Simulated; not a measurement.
An input:

```yaml
crystal:
  lattice:
    - [3.2397602614, 0.0, 0.0]
    - [-1.6198801307, 2.8057146886, 0.0]
    - [0.0, 0.0, 10.3751706897]
  atoms:
    - { symbol: Zr, position: [1.0, 1.0, 0.0], spin: 1.0 }
    - { symbol: Zr, position: [1.0, 1.0, 0.5], spin: 1.0 }
    - { symbol: Zr, position: [0.3333333333, 0.6666666667, 0.25], spin: 1.0 }
    - { symbol: Zr, position: [0.6666666667, 0.3333333333, 0.75], spin: 1.0 }
hamiltonian:
  xc: r2scan
  pseudopotentials:
    kind: paw
    paw:
      Zr: "pseudopotentials/Zr.paw"
basis:
  ecutwfc: 500
  fft_grid_basis: typed
kpoints:
  mp_grid: { grid: [15, 15, 4], shift: [0, 0, 0] }
magnetization:
  spin_polarized: true
scf:
  occupations: { method: fermi_dirac, width: 0.05 }
output:
  write_density: true
  write_potential: true
  elf: true
  volumetric_format: npy
```

Terminal output

```
Engine: dft, x86_64-unknown-linux-gnu
Pseudopotentials: kind: paw
Pseudopotential: Zr, paw, valence charge 12, recommended cutoff 500 eV (meta_gga) 
Functional definition: r2SCAN
  parameter k0 = 0.174
  parameter k1 = 0.065
  parameter a1 = 4.9479
  exchange = r2scan_x(k0 = k0, k1 = k1, a1 = a1)
  correlation = r2scan_c
Crystal: 4 atoms, lattice volume = 94.309 Å³
Basis set: ecut = 500 eV, 2359 PW (Γ), exchange–correlation on 96×96×320 points (64 copies of the dense FFT grid, shifted against one another)
Bands: 32, of which v1, the nominal top of the filled ones, is band 24 counted from 1 (23 counted from 0)
Symmetry: 24 space group operations
Space group: P63/mmc (ITA 194), of the structure as read, at distance tolerance 4.6e-5 Å
Magnetic group: BNS 194.263 (UNI 1493), of the structure as read, at distance tolerance 4.6e-5 Å
k-points: 81 of 900
Non-local potential: Zr, projectors of the file, l = 0: 3, l = 1: 2, l = 2: 2, l = 3: 2
PAW form: soft (Blöchl's): semilocal exchange-correlation on the pseudo side does not see the compensation charge
PAW frozen core: Zr, regenerated for the run's functional (the file was generated under x = pbe(κ = 0.804, μ = 0.2195149727645171), c = pbe(β = 0.06672455060314922))
PAW one-centre angular grid: Zr, 590 points (default); XC on 160 Gauss nodes
Initial density: superposition of atomic densities (chi_scale 0.1, normalization cell)
Starting moments: Σ|m| = 4 μB on 4 of 4 sites
Initial wavefunctions: pseudopotential atomic-orbital guess
Functional: x = r2scan, c = r2scan; τ floored in thin density (d = 2e-4 eV/Å³)
iter 1 solved again at ethr=2.32e-3 eV; its pass at ethr=3.10e-3 eV (dr2=1.11e0 eV) is discarded
SCF iter   1: F=—  HF=-16779.386755 eV  |F-HF|=—  |Δ(HF+E_count)|=         —  Δρ=2.68e-2 (↑2.68e-2 ↓1.15e-2)  dr2=1.26e0  dr2_τ=2.09e-2  dr2_m=1.48e-1  M=2.502 μB ∫|m|=2.502 μB  β_m=0.80  ethr=2.32e-3  ⟨swp⟩=1.9  Hψ=26653  notcnv=0
Mixer restart at iter 1: flushing history
spin=Collinear: Kerker preconditioning applied to the charge; magnetization (m = ρ↑ − ρ↓) channel mixes plain (no charge-response kernel on spin).
SCF iter   2: F=—  HF=-16779.585181 eV  |F-HF|=—  |Δ(HF+E_count)|=   1.98e-1  Δρ=1.57e-2 (↑1.57e-2 ↓9.37e-3)  dr2=6.63e-1  dr2_τ=3.38e-3  dr2_m=2.45e-2  M=2.144 μB ∫|m|=2.144 μB  β_m=0.47  ethr=2.32e-3  ⟨swp⟩=2.1  Hψ=7711  notcnv=0  κ⁻¹=1.0e0(r=1)
...
this state was not tested for a lower state beside it, because the mixer in use, unlike msr1, does not test its closes by its own steps (another_mixer; see scf.mixing.algorithm and scf.lower_state_search)
SCF converged after 19 iterations
Magnetization: 0.0000 μB (24.0000 up, 24.0000 down)
Absolute magnetization: 0.0001 μB (∫|ρ↑−ρ↓|, with the PAW one-centre terms)
Spin contamination: 0.0000 ħ² per cell (⟨S²⟩ above its minimum at these occupations)
Per-site moments (μB) at R_I (Å): [(1.4980614783491246e-5, 1.3191258945196584), (1.498061478352929e-5, 1.3191258945196584), (-7.2367533034956104e-6, 1.3191258945196584), (-7.236753303511528e-6, 1.3191258945196584)]
Free energy (F): -16779.892618 eV
Harris-Foulkes:  -16779.892618 eV  (|F-HF|=3.06e-10)
Internal energy: -16779.844456 eV  (E = F + TS)
E sigma→0 (E₀):  -16779.868537 eV
Entropy (-TS):   -0.048162 eV (-12.041 meV/atom)
Fermi energy:    13.752927 eV
--- Per-component energies (eV) ---
  E_band       = -435.564301
  E_kinetic    = 1326.087364
  E_local      = -2521.493851  (includes V_loc(G=0)·N_el)
  E_nonlocal   = 319.718810
  E_hartree    = 777.625367
  E_xc         = -620.179960
  E_vxc        = -840.638516  (∫ρ·V_xc dr)
  E_paw        = -11884.049598  (= ΣΔE_a)
  E_vpaw       = -324.132871  (= ΣTr[D̂ρ^β])
  E_aug_tail   = 0.000036  (compensation charges beyond the density's cutoff)
  E_vtau       = 49.644150  (kinetic-family band-sum trace: ∫τ·v_τ [+ j·A + Jᵃ·Aᵃ] dr)
  E_ewald      = -4176.893657
  E_core_change = -0.658967  (= ΣΔE_core)
  E_smearing   = -0.048162  (= −TS)
  E_closure    = 0.000000  (closes the sum)
  Σ components = -16779.892618   (vs F -16779.892618, Δ=0.00e0)
--- Band table (eV; the first three rows and the last of 162) ---
  k-point 0 ↑: bands = ["-36.7257", "-36.6601", "-36.6346", "-36.5677", "-14.5453", "-14.0657", "-14.0480", "-13.6841", "-13.6841", "-13.6380", "-13.6380", "-13.5844", "-13.5844", "-13.5373", "-13.5373", "-13.5342", "7.8576", "9.6045", "9.6502", "10.6740", "13.7890", "13.8531", "14.6104", "14.6104", "14.7128", "14.7128", "14.8068", "14.9601", "15.1292", "15.1292", "15.3221", "15.3221"]
  k-point 1 ↑: bands = ["-36.7199", "-36.6797", "-36.6148", "-36.5737", "-14.5092", "-14.2476", "-13.8611", "-13.6794", "-13.6794", "-13.6486", "-13.6486", "-13.5753", "-13.5737", "-13.5737", "-13.5422", "-13.5422", "7.9919", "8.9584", "10.2097", "10.6553", "13.7889", "14.1193", "14.5807", "14.6615", "14.6615", "14.7661", "14.7661", "14.8337", "15.0468", "15.0468", "15.2157", "15.2157"]
  k-point 2 ↑: bands = ["-36.7036", "-36.7036", "-36.5905", "-36.5905", "-14.4054", "-14.4054", "-13.6911", "-13.6911", "-13.6662", "-13.6662", "-13.6662", "-13.6662", "-13.5557", "-13.5557", "-13.5557", "-13.5557", "8.3775", "8.3775", "10.5436", "10.5436", "14.1111", "14.1111", "14.5088", "14.5088", "14.7831", "14.7831", "14.7831", "14.7831", "15.0233", "15.0233", "15.0233", "15.0233"]
  k-point 80 ↓: bands = ["-36.5596", "-36.5596", "-36.5342", "-36.5342", "-14.2765", "-14.2765", "-14.2665", "-14.2665", "-14.0778", "-14.0778", "-14.0752", "-14.0752", "-13.8011", "-13.8011", "-13.7559", "-13.7559", "11.9802", "11.9802", "12.3743", "12.3743", "12.4959", "12.4959", "12.5692", "12.5692", "13.8839", "13.8839", "13.8861", "13.8861", "15.9576", "15.9576", "16.9680", "16.9680"]
```

A run of the calculation behind this (4 atoms in its input) took 34 s of wall time on 2 threads of Intel Xeon 6975P-C (Granite Rapids), with a peak memory of 0.87 GiB. Command: `dft run input.yaml --threads 2 --pin off --max-ram 6144MiB --backend cpu --events-out ev --progress --plain --runs-dir out`. The host was shared, and the program was a development build.
